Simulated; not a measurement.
Level of theory: DFT PBE, scalar-relativistic, plane waves, PAW. Settings: cutoff 420 eV, Γ-centred meshes spaced at most about 0.3 Å⁻¹, and about 0.25 Å⁻¹ or finer for metals (2π included), Gaussian smearing. No spin polarisation in the final relaxations.

Temperature and zero-point effects are left out.

Compare these two cells of Cd2TeO, each relaxed at this level.

A.

```yaml
crystal:
  lattice:
    - [4.07782, 0.00000, 0.00000]
    - [0.00000, 4.07782, 0.00000]
    - [0.00000, 0.00000, 5.39401]
  atoms:
    - { symbol: Cd, position: [0.50000, 0.50000, 0.50000] }
    - { symbol: Cd, position: [0.50000, 0.50000, 0.00000] }
    - { symbol: Te, position: [0.00000, 0.00000, 0.50000] }
    - { symbol: O, position: [0.00000, 0.00000, 0.00000] }
```

B.

```yaml
crystal:
  lattice:
    - [5.47409, 0.00000, 0.00000]
    - [-2.73705, 4.74070, 0.00000]
    - [0.00000, 0.00000, 4.16121]
  atoms:
    - { symbol: Cd, position: [0.33333, 0.66667, 0.50000] }
    - { symbol: Cd, position: [0.66667, 0.33333, 0.50000] }
    - { symbol: Te, position: [0.00000, 0.00000, 0.50000] }
    - { symbol: O, position: [0.00000, 0.00000, 0.00000] }
```

Question: Which form is favoured at zero pressure, and by what margin per atom?

Answer: B is lower, by 122 meV/atom. A has space group P4/mmm (No. 123), 22.4 Å³/atom and no gap on its mesh; B has space group P6/mmm (No. 191), 27.0 Å³/atom and no gap. Counting O or Te atoms around Cd (for each partner element, those within 1.25 times its shortest distance or 1.15 times the sum of covalent radii, where it is the nearest in units of that sum or under 1.3; the shortest distance is added where it is long for a bond; a slash parts the counts of unlike sites), A has Cd 4/4 from 2.9 Å and B has Cd 3. The lower one is the more open, so pressure narrows the difference. Both come from invented guesses. A third cell relaxed alike, in P4/mmm, lies 170 meV/atom below the lower of the two.

These runs have no spin–orbit coupling, which can matter for Te. Cells relaxed within their symmetry can be saddle points.

Run times: 3 of the runs behind this (PBE cell relaxation; inputs of 4 atoms) needed 3.1 to 4.5 min of wall time each, on one thread of AMD EPYC (Zen 3). Launch command: `dft run input.yaml --threads 1 --pin off --max-ram 2560MiB --backend cpu --events-out ev --progress --plain --runs-dir out`. The hosts were shared, and the program was a development build.
